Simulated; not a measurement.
Level of theory: DFT PBE, scalar-relativistic, plane waves, PAW. All cells share a 420 eV cutoff and Γ-centred k meshes spaced at most about 0.3 Å⁻¹ (about 0.25 or finer for metals, 2π included). No spin polarisation.

Each guess is relaxed in cell and atoms at zero pressure, on a coarse mesh first where it starts far from rest and then on a converged one. The steps can't lower the symmetry of the start, but it can rise. Energies are static (0 K, no zero-point motion).

Two unrelaxed guesses for B₄Ru:

Guess 1.

```xyz
5
Lattice="3.6417 0.0000 0.0000 0.0000 3.6417 0.0000 0.0000 0.0000 3.6417" Properties=species:S:1:pos:R:3 pbc="T T T"
B     0.9104    0.9104    0.9104
B     2.7313    2.7313    0.9104
B     0.9104    2.7313    2.7313
B     2.7313    0.9104    2.7313
Ru    0.0000    0.0000    0.0000
```

Guess 2.

```xyz
5
Lattice="3.7942 0.0000 0.0000 0.0000 3.7942 0.0000 0.0000 0.0000 3.7942" Properties=species:S:1:pos:R:3 pbc="T T T"
B     0.0000    0.0000    0.0000
B     1.8971    0.0000    0.0000
B     0.0000    1.8971    0.0000
B     0.0000    0.0000    1.8971
Ru    1.8971    1.8971    1.8971
```

Task: Where do they end, and which end is lower?

Result: Guess 1 ends lower, by 207 meV/atom. Guess 1: P-43m at 9.7 Å³/atom → P-43m at 9.5 Å³/atom; Guess 2: Pm-3m at 10.9 Å³/atom → Pm-3m at 8.3 Å³/atom. Counting B atoms around Ru (those within 1.25 times the shortest such distance or 1.15 times the sum of covalent radii, 1.27 where that leaves under three; a plus sign parts nearer from farther groups), the end of guess 1 has Ru 4 and the end of guess 2 has Ru 12+8. The end of guess 1 holds B–B units of three or more atoms (shortest 1.76 Å); the end of guess 2 holds B–B bonds in all directions (shortest 1.73 Å). End of guess 1. Conventional cell: a = 3.621 Å. B is surrounded by 3 B at 1.76 Å and 1 Ru at 2.06 Å; Ru has 4 B at 2.06 Å. End of guess 2. Conventional cell: a = 3.462 Å. B on a site of symmetry m-3m has 6 B at 1.73 Å; B on a site of symmetry 4/mmm is surrounded by 2 B at 1.73 Å, 4 Ru at 2.45 Å and 8 B at 2.45 Å; Ru has 12 B at 2.45 Å and 8 B at 3.00 Å.

Cells without such a test can be saddle points. Shaken at random and relaxed again, the end of guess 1 falls into a cell with space group C2/m (No. 12), 1.10 eV/atom lower and the lowest form computed, so it is a saddle point or a shallow minimum. Even the lowest of the cells shown lies +1.05 eV/atom against the elements. Some structure types and database cells were kept out of the candidates from the start, so a known form may be missing.
